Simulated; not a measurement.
**SnS at a changed volume — ¹¹⁹Sn Mössbauer parameters**

Cell: an entry of the Crystallography Open Database (COD), relaxed with PBE at fixed cell and then changed (volume scaled by 1.02, ions relaxed).

```cif
data_SnS
_symmetry_space_group_name_H-M 'Pnma'
_symmetry_Int_Tables_number 62
_cell_length_a 11.3950
_cell_length_b 4.0768
_cell_length_c 4.2701
_cell_angle_alpha 90.000
_cell_angle_beta 90.000
_cell_angle_gamma 90.000
loop_
_atom_site_label
_atom_site_type_symbol
_atom_site_symmetry_multiplicity
_atom_site_Wyckoff_symbol
_atom_site_fract_x
_atom_site_fract_y
_atom_site_fract_z
Sn Sn 4 c 0.1221 0.2500 0.1088
S S 4 c 0.8514 0.2500 0.4801
```

One atom of each set is listed.

Computed with an electronic-structure code: DFT, PBE, plane waves and PAW, scalar-relativistic, 420 eV cutoff, Γ-centred 4×11×10 k-points, Fermi–Dirac smearing 0.02 eV.

Isomer shifts (against SnO₂) follow from the electron density at the nucleus, δ = α(ρ − ρ₀), with α = 0.099 mm s⁻¹ a₀³ and ρ₀ = 183191.44 a₀⁻³ from a line fitted to 8 measured compounds at this level of theory (rms miss 0.12 mm/s). ΔE_Q = ½eQV_zz(1 + η²/3)^½ with Q = -0.132 b for the 23.9 keV state.

Question: Where do the absorption lines lie?

Answer: Sn (4 atoms a cell): δ = 3.36, |ΔE_Q| = 0.96 mm/s, a doublet at 2.88 and 3.84 mm/s.

Without spin–orbit coupling (the program notes it for Sn) the gradients can shift by some per cent, and by up to a factor of two, as the program warns. Shifts outside the range of the fitted compounds (-0.5 to 3.2 mm/s for Sn) are extrapolations.

The relaxation (3 steps) took 2.1 min of wall time (2 min of CPU time) and 1.1 GiB at its peak, on 1 thread of Intel Xeon Platinum 8488C (Sapphire Rapids) (x86_64; 16 cores open to the job, memory cap 3.0 GiB, no GPU), a shared host with a load of 0.6 a core.
